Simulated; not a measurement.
System: LaN (rock salt type), 2 atoms in the cell.

These are results of PBE, plane waves, PAW datasets (generated hard set), not measurements.

Cutoff 700 eV; k-mesh 6×6×6 Γ-centred; Fermi–Dirac smearing of 0.02 eV; no spin polarisation; no spin–orbit coupling.

```
La N
1.0
     0.00000    2.66000    2.66000
     2.66000    0.00000    2.66000
     2.66000    2.66000    0.00000
La N
1 1
Direct
  0.00000 0.00000 0.00000
  0.50000 0.50000 0.50000
```

Task: Is the cell under compression or tension, and by how much?

Result: The pressure is -0.74 GPa, so at these settings the cell is stretched and would shrink.

The stress includes the program's correction for the finite plane-wave basis.

The k-mesh is modest, so these values aren't fully converged in k.
